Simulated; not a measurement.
Input

```yaml
crystal:
  lattice:
    - [0.0, 2.9088621275, 2.9088621275]
    - [2.9088621275, 0.0, 2.9088621275]
    - [2.9088621275, 2.9088621275, 0.0]
  atoms:
    - { symbol: Re, position: [0.125, 0.125, 0.125] }
    - { symbol: Re, position: [0.875, 0.875, 0.875] }
hamiltonian:
  xc: revpbe
  pseudopotentials:
    kind: paw
    paw:
      Re: "pseudopotentials/Re.paw"
basis:
  ecutwfc: 420
  fft_grid_basis: typed
kpoints:
  mp_grid: { grid: [11, 11, 11], shift: [0, 0, 0] }
magnetization:
  spin_polarized: false
scf:
  occupations: { method: fermi_dirac, width: 0.1 }
  lower_state_search: "off"
output:
  stress: true
```

Output

```
Engine: dft, x86_64-unknown-linux-gnu
Pseudopotentials: kind: paw
Pseudopotential: Re, paw, valence charge 15, recommended cutoff 420 eV (normal) 
Functional definition: revPBE
  parameter kappa = 1.245
  parameter beta = 0.06672455060314922
  exchange = pbe_x(kappa = kappa, mu = beta*pi^2/3)
  correlation = pbe_c(beta = beta)
Crystal: 2 atoms, lattice volume = 49.227 Å³
Basis set: ecut = 420 eV, 941 PW (Γ)
Bands: 19, of which v1, the nominal top of the filled ones, is band 15 counted from 1 (14 counted from 0)
Symmetry: 48 space group operations
Space group: Fd-3m (ITA 227), of the structure as read, at distance tolerance 3.7e-5 Å
k-points: 56 of 1331
Non-local potential: Re, projectors of the file, l = 0: 3, l = 1: 2, l = 2: 2, l = 3: 1
PAW form: soft (Blöchl's): semilocal exchange-correlation on the pseudo side does not see the compensation charge
PAW frozen core: Re, regenerated for the run's functional, and the local potential with it (the file was generated under x = pbe(κ = 0.804, μ = 0.2195149727645171), c = pbe(β = 0.06672455060314922))
PAW one-centre angular grid: Re, 590 points (default); XC on 64 Gauss nodes
Initial density: superposition of atomic densities (neutral atoms: chi_scale 0, normalization atom), corrected by the library's trained network
Initial wavefunctions: pseudopotential atomic-orbital guess
Functional: x = revpbe(κ = 1.245, μ = 0.2195149727645171), c = pbe(β = 0.06672455060314922)
SCF iter   1: F=—  HF=-21751.313492 eV  |F-HF|=—  |Δ(HF+E_count)|=         —  Δρ=4.44e-3  dr2=4.54e-3  ethr=1.77e-3  ⟨swp⟩=5.0  Hψ=4372  notcnv=0
SCF iter   2: F=—  HF=-21751.315224 eV  |F-HF|=—  |Δ(HF+E_count)|=   1.73e-3  Δρ=2.77e-3  dr2=2.14e-3  ethr=1.51e-5  ⟨swp⟩=2.0  Hψ=1729  notcnv=0
SCF iter   3: F=—  HF=-21751.316009 eV  |F-HF|=—  |Δ(HF+E_count)|=   7.85e-4  Δρ=5.20e-4  dr2=1.69e-4  ethr=7.15e-6  ⟨swp⟩=2.3  Hψ=1423  notcnv=0
SCF iter   4: F=—  HF=-21751.316060 eV  |F-HF|=—  |Δ(HF+E_count)|=   5.12e-5  Δρ=1.97e-4  dr2=3.53e-5  ethr=5.63e-7  ⟨swp⟩=2.0  Hψ=1327  notcnv=0
SCF iter   5: F=—  HF=-21751.316077 eV  |F-HF|=—  |Δ(HF+E_count)|=   1.70e-5  Δρ=5.28e-5  dr2=7.63e-7  ethr=1.18e-7  ⟨swp⟩=2.0  Hψ=1460  notcnv=0
SCF iter   6: F=-21751.316078 eV  HF=-21751.316078 eV  |F-HF|=4.82e-8  |Δ(HF+E_count)|=   1.05e-6  Δρ=1.25e-5  dr2=5.21e-8  ethr=3.33e-10  ⟨swp⟩=4.4  Hψ=3589  notcnv=0
SCF 1 converged in 6 iterations: F = -21751.316078 eV  dr2 = 5.21e-8
SCF converged after 6 iterations
Free energy (F): -21751.316078 eV
Harris-Foulkes:  -21751.316078 eV  (|F-HF|=4.82e-8)
Internal energy: -21751.268414 eV  (E = F + TS)
E sigma→0 (E₀):  -21751.292246 eV
Entropy (-TS):   -0.047665 eV (-23.832 meV/atom)
Fermi energy:    12.454445 eV
--- Per-component energies (eV) ---
  E_band       = -472.059311
  E_kinetic    = 1068.855225
  E_local      = -2811.985176  (includes V_loc(G=0)·N_el)
  E_nonlocal   = 103.630118
  E_hartree    = 1026.547265
  E_xc         = -800.941725
  E_vxc        = -597.523972  (∫ρ·V_xc dr)
  E_paw        = -17337.412148  (= ΣΔE_a)
  E_vpaw       = -288.134940  (= ΣTr[D̂ρ^β])
  E_aug_tail   = -0.000143  (compensation charges beyond the density's cutoff)
  E_ewald      = -2999.935234
  E_core_change = -0.026596  (= ΣΔE_core)
  E_smearing   = -0.047665  (= −TS)
  E_closure    = 0.000000  (closes the sum)
  Σ components = -21751.316078   (vs F -21751.316078, Δ=0.00e0)
--- Stress (GPa, compression-positive) ---
      -11.293727       0.000000       0.000000
        0.000000     -11.293727      -0.000000
        0.000000       0.000000     -11.293727
  P = ⅓ Tr σ = -11.2937 GPa (-112.937 kbar)
```

Time and hardware: the revPBE equation of state behind this (2 atoms in its input) needed 1.2 s of wall time on 2 threads of Intel Xeon Platinum 8259CL (Skylake/Cascade Lake). The host was shared, and the program was a development build.
